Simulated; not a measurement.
Computed with an electronic-structure code, DFT PBE, scalar-relativistic, plane waves, PAW, and for the lanthanide a 4f-in-core norm-conserving potential. Settings: cutoff 770 eV, Γ-centred meshes spaced at most about 0.3 Å⁻¹, and about 0.25 Å⁻¹ or finer for metals (2π included), Gaussian smearing. No spin polarisation in the final relaxations.

Temperature and zero-point effects are left out. All come from trial cells, and lower structures may exist.

Task: Order these relaxed structures of ErGaP2 by energy, lowest first, with the energy over the lowest of them.
A. Space group R-3m (No. 166), trigonal, a = 3.838 Å, c = 18.605 Å. Around Er lie 6 P at 2.79 Å; around Ga lie 6 P at 2.62 Å; around P lie 3 Ga at 2.62 Å and 3 Er at 2.79 Å.
B. Space group P4/mmm (No. 123), tetragonal, a = 3.833 Å, c = 5.592 Å. Er has 6 P at 2.71–2.80 Å; around Ga lie 6 P at 2.71–2.80 Å; around P on its first site lie 4 Er at 2.71 Å and 2 Ga at 2.80 Å; P on its second site has 4 Ga at 2.71 Å and 2 Er at 2.80 Å.
C. Space group P-4m2 (No. 115), tetragonal, a = 4.095 Å, c = 6.101 Å. Er has 4 P at 2.67 Å; Ga has 4 P at 2.44 Å; P is surrounded by 2 Ga at 2.44 Å and 2 Er at 2.67 Å.
D. Space group P-6m2 (No. 187), hexagonal, a = 4.225 Å, c = 7.264 Å. Er has 6 P at 2.83 Å; Ga is surrounded by 2 P at 2.20 Å; P is surrounded by 1 Ga at 2.20 Å, 3 Er at 2.83 Å and 1 P at 2.85 Å.

Result: B (0 meV/atom), A (25 meV/atom), C (47 meV/atom), D (200 meV/atom). Forms: B Er and Ga ordered on rock salt sites, P4/mmm; A Er and Ga ordered on rock salt sites, R-3m; C Er and Ga ordered on zinc blende sites, P-4m2; D P-6m2. Counting P atoms around Er and Ga (those within 1.25 times the shortest such distance or 1.15 times the sum of covalent radii; the shortest distance is added where it is long for a bond): B has Er 6, Ga 6 from 2.7 Å; A has Er 6, Ga 6; C has Er 4, Ga 4; D has Er 6, Ga 2.

Cells relaxed within their symmetry can be saddle points. Some candidate types were left out of the draw beforehand, so a known form may be missing.

The lanthanide is trivalent by construction, without f bands, f moments or other valences.

Timing: 4 of the runs behind this (PBE cell relaxation; inputs of 4 atoms) took 4.1 to 4.6 min of wall time each, on one thread of Arm Neoverse V1. Launch command: `dft run input.yaml --threads 1 --pin off --max-ram 2560MiB --backend cpu --events-out ev --progress --plain --runs-dir out`. The hosts were shared, and the program was a development build.
